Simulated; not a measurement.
**What a trial cell of TeP3Ir relaxes into**

These are results of DFT r2SCAN, scalar-relativistic, plane waves, PAW, not measurements. Cutoff 500 eV, Γ-centred k mesh, Gaussian smearing, no spin polarisation in the final step.

The start puts TeP3Ir on the cubic perovskite structure type (Pm-3m, No. 221), with Te in place of Sr, Ir in place of Ti, P in place of O, at a guessed volume.

```
Te P Ir
1.0
     4.52903    0.00000    0.00000
     0.00000    4.52903    0.00000
     0.00000    0.00000    4.52903
Te P Ir
1 3 1
Direct
  0.00000 0.00000 0.00000
  0.00000 0.50000 0.50000
  0.50000 0.00000 0.50000
  0.50000 0.50000 0.00000
  0.50000 0.50000 0.50000
```

Steps on the 4×4×4 mesh (5 atoms). 4 of 4 steps are shown, and the free energy counts from the last. Trial steps that were taken back and renewals of the plane-wave basis can be among the rows.

| step | ΔF (meV/atom) | V (Å³/atom) | P (GPa) |
| --- | --- | --- | --- |
| 1 | 46.9 | 18.58 | 10.47 |
| 2 | 0.8 | 20.30 | -0.85 |
| 3 | 0.4 | 20.16 | -0.12 |
| 4 | 0.0 | 20.16 | -0.12 |

A final relaxation ran on a 8×8×8 mesh. The relaxed crystal, Pm-3m (No. 221):

Space group Pm-3m (No. 221). a = 4.649 Å, b = 4.649 Å, c = 4.649 Å, α = 90.00°, β = 90.00°, γ = 90.00°
| atom | site | symmetry | x | y | z |
| --- | --- | --- | --- | --- | --- |
| Te | 1a | m-3m | 0.0000 | 0.0000 | 0.0000 |
| P | 3c | 4/mm.m | 0.0000 | 0.5000 | 0.5000 |
| Ir | 1b | m-3m | 0.5000 | 0.5000 | 0.5000 |

```
Volume per atom          : 20.10 Å³
Density                  : 6.82 g/cm³
Energy over the elements : 0.66 eV/atom
Gap on the 8×8×8 mesh    : 0 eV (a metal)
```

Formation energies are uncorrected and refer to the elements' standard structures at the same level.

The final run used a 8×8×8 mesh on its 5-atom cell and 0.10 eV smearing. For metals, differences of a few meV/atom aren't resolved. Spin–orbit coupling is left out.

Symmetry constrained the relaxation, so the result can be a saddle point.

Cost: 3 runs of about 1.5 core-minutes in all, on Arm Neoverse V2 (shared hosts).